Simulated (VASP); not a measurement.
Crystal: AgI2.

```
Ag I
1.0
     4.40454    0.00000    0.00000
     0.00000    4.40454    0.00000
     0.00000    0.00000    3.89543
Ag I
1 2
Direct
  0.00000 0.00000 0.50000
  0.00000 0.50000 0.00000
  0.50000 0.00000 0.00000
```

The cell was built by a generator and needn't be a form met in nature.

- Program: VASP 6.6.1
- Task: relaxation of cell and atoms
- Functional: PBE
- Potentials or basis: VASP PAW PBE potentials, release 64 (Ag, I)
- Cutoff: 600 eV
- k mesh: 4 × 4 × 4
- Occupations: gaussian, width 0.1 eV
- Spin: no spin polarisation

At the start: pressure 21.4 GPa; volume 25.19 Å³/atom.

Where does the relaxation end?

Over 7 steps the energy falls by 497.7 meV/atom and the volume is 34.63 Å³/atom (+37.5 %); space group P4/mmm (No. 123, to 0.05 Å).

Step by step:
| step | energy change (eV) | largest force (eV/Å) | pressure (GPa) | volume (Å³) |
| --- | --- | --- | --- | --- |
| 1 | 0.0000 | 0.0000 | 21.41 | 75.57 |
| 2 | -1.3683 | 0.0000 | -2.42 | 118.43 |
| 3 | -1.4846 | 0.0000 | 0.29 | 103.41 |
| 4 | -1.4866 | 0.0000 | -0.23 | 105.41 |
| 5 | -1.4867 | 0.0000 | -0.06 | 104.75 |
| 6 | -1.4908 | 0.0000 | -0.01 | 104.39 |
| 7 | -1.4931 | 0.0000 | 0.06 | 103.90 |

Final structure:
```
Ag I
1.0
     5.03687    0.00000    0.00000
     0.00000    5.03687    0.00000
     0.00000    0.00000    4.09544
Ag I
1 2
Direct
  0.00000 0.00000 0.50000
  0.00000 0.50000 0.00000
  0.50000 0.00000 0.00000
```

Caveat: the k mesh is coarse (spacing up to 0.40 Å⁻¹), so the values aren't converged; the volume moved by over 15 % at a fixed basis, so the end points are rough; an odd number of electrons without spin polarisation forces a metal; a magnetic or distorted state may lie lower.

The PBE cell relaxation behind this (3 atoms in its input) took 2.9 min of wall time on one MPI rank of AMD EPYC 7R43 (Zen 3). Command: `mpirun -np 1 vasp_std > vasp.out`. The host was shared with other jobs.
